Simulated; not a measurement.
The calculation used an electronic-structure code, DFT PBE, scalar-relativistic, plane waves, PAW. All cells share a 420 eV cutoff and Γ-centred k meshes spaced at most about 0.3 Å⁻¹ (about 0.25 or finer for metals, 2π included). No spin polarisation.

All energies are static (0 K, no zero-point motion).

Compare these two cells of Sc3SbP2, each relaxed at this level.

A.

```
Sc Sb P
1.0
     3.31043    0.00000    0.00000
     0.00000    3.31043    0.00000
     0.00000    0.00000   10.74737
Sc Sb P
3 1 2
Direct
  0.50000 0.50000 0.21243
  0.50000 0.50000 0.50000
  0.50000 0.50000 0.78757
  0.00000 0.00000 0.00000
  0.00000 0.00000 0.34324
  0.00000 0.00000 0.65676
```

B.

```
Sc Sb P
1.0
     1.90281    1.09859   10.17642
    -1.90281    1.09859   10.17642
     0.00000   -2.19717   10.17642
Sc Sb P
3 1 2
Direct
  0.60356 0.60356 0.60356
  0.39644 0.39644 0.39644
  0.50000 0.50000 0.50000
  0.00000 0.00000 0.00000
  0.21943 0.21943 0.21943
  0.78057 0.78057 0.78057
```

**Question.** Which would you expect to be lower, and how large is the difference?

**Answer.** B is lower, by 0.32 eV/atom. A has Sb and P ordered on caesium chloride sites, space group P4/mmm (No. 123), 19.6 Å³/atom and no gap on its mesh; B has space group R-3m (No. 166), 21.3 Å³/atom and no gap. Counting P or Sb atoms around Sc (for each partner element, those within 1.25 times its shortest distance or 1.15 times the sum of covalent radii, where it is the nearest in units of that sum or under 1.3), A has Sc 8 and B has Sc 6. The lower one is the more open, so pressure narrows the difference. In A, around Sc on a site of symmetry 4mm lie 4 P at 2.73 Å, 1 Sc at 3.09 Å, 4 Sb at 3.27 Å and 4 Sc at 3.31 Å; Sb is surrounded by 8 Sc at 3.27 Å, 4 Sb at 3.31 Å and 2 P at 3.69 Å; around P lie 8 Sc at 2.73–2.88 Å, 5 P at 3.31–3.37 Å and 1 Sb at 3.69 Å; 1 more site not described. In B, Sc on a site of symmetry 3m has 3 P at 2.69 Å, 3 Sb at 2.92 Å and 1 Sc at 3.16 Å; Sb is surrounded by 6 Sc at 2.92 Å; P is surrounded by 6 Sc at 2.69–2.72 Å; 1 more site not described. Origin: A, invented; B, invented, then shaken at random and relaxed again. Shaken at random and relaxed again, A falls into a cell with space group R3m (No. 160), 0.38 eV/atom lower and the lowest form computed, so it is a saddle point or a shallow minimum.

These runs have no spin–orbit coupling, which can matter for Sb. Cells without such a test can be saddle points. Some structure types and database cells were kept out of the candidates from the start, so a known form may be missing.
